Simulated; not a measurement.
Relaxing aluminium (bcc)

These are results of DFT, BLYP, plane waves (420 eV) with PAW, scalar-relativistic, not measurements. (PAW data from PBE, frozen cores regenerated.)

k-point mesh 14×14×14, Fermi-Dirac smearing 0.1 eV, no spin polarisation. Cell and atoms relax.

Starting structure:

```
Al
1.0
    -1.60708    1.60708    1.60708
     1.60708   -1.60708    1.60708
     1.60708    1.60708   -1.60708
Al
1
Direct
  0.00000 0.00000 0.00000
```

Problem. The pressure at the start is 5.5 GPa. By how much does the volume change?

Solution. From 16.60 to 18.19 Å³ per atom, 9.6 %. The final cell has a = 3.313 Å.

Problem. How much energy does the relaxation gain?

Solution. 24.8 meV per atom.

Path of the relaxation (the plane waves are chosen anew near the end, which can shift the energy a little):

| step | E − E(final) (meV/atom) | V (Å³/atom) | P (GPa) | max force (eV/Å) |
| --- | --- | --- | --- | --- |
| 0 | 24.82 | 16.602 | 5.45 | 0.000 |
| 1 | 1.38 | 17.931 | 0.65 | 0.000 |
| 2 | 1.01 | 18.128 | 0.09 | 0.000 |
| 3 | 1.01 | 18.160 | 0.00 | 0.000 |
| 4 | 0.01 | 18.160 | 0.08 | 0.000 |
| 5 | 0.01 | 18.189 | 0.00 | 0.000 |
| 6 | 0.00 | 18.189 | 0.00 | 0.000 |

Run time: the BLYP relaxation behind this needed 3.2 s (wall time) on 2 threads of Arm Neoverse V1. Launch command: `dft run input.yaml --threads 2 --pin off --max-ram 5120MiB --backend cpu --events-out ev --progress --plain --runs-dir out`. The host was shared, and the program was a development build.
